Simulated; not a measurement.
The cell below belongs to a search over invented structures; it isn't taken from experiment.

Input and command of a plane-wave DFT calculation:

```yaml
crystal:
  lattice:
    - [3.96552767, -2.28949847, 0.0]
    - [3.96552767, 2.28949847, 0.0]
    - [0.0, 0.0, 5.30769005]
  atoms:
    - { symbol: Ti, position: [0.45300001, 0.54699999, 0.0], spin: 1.0 }
    - { symbol: V, position: [0.0, 0.45300001, 0.33333333], spin: -2.0 }
    - { symbol: V, position: [0.54699999, 0.0, 0.66666667], spin: 2.0 }
    - { symbol: O, position: [0.697, 0.40799999, 0.215] }
    - { symbol: O, position: [0.89500001, 0.697, 0.54833334] }
    - { symbol: O, position: [0.40799999, 0.89500001, 0.88166667] }
    - { symbol: O, position: [0.59200001, 0.303, 0.785] }
    - { symbol: O, position: [0.303, 0.10499999, 0.45166666] }
    - { symbol: O, position: [0.10499999, 0.59200001, 0.11833333] }
basis:
  ecutwfc: 420
kpoints:
  mp_grid: { grid: [6, 6, 4] }
hamiltonian:
  xc: pbe
scf:
  occupations: { method: gaussian, width: 0.1 }
  lower_state_search: "off"
output:
  forces: true
  stress: true
  eigenvalues: true
  populations: true
magnetization:
  spin_polarized: true
relax:
  adjacent_minimum: "off"
  f_tol: 0.04
  max_steps: 70
  cell: { stress_tol: 0.4 }
```

```bash
dft run input.yaml --threads 4 --pin off --max-ram 8192MiB --backend cpu --events-out ev --progress --plain --runs-dir out
```

Processor: Intel(R) Xeon(R) Platinum 8259CL CPU @ 2.50GHz (Skylake/Cascade Lake), 4 threads, on a host shared with other jobs.

**Question.** How long does it run, and how much memory does it take?

**Answer.** About 14 min, peak memory 1.3 GiB. It solves 49 bands at 76 k points (after reduction by symmetry) with about 3385 plane waves (on the last cell), in 345 SCF iterations over 25 ionic steps.
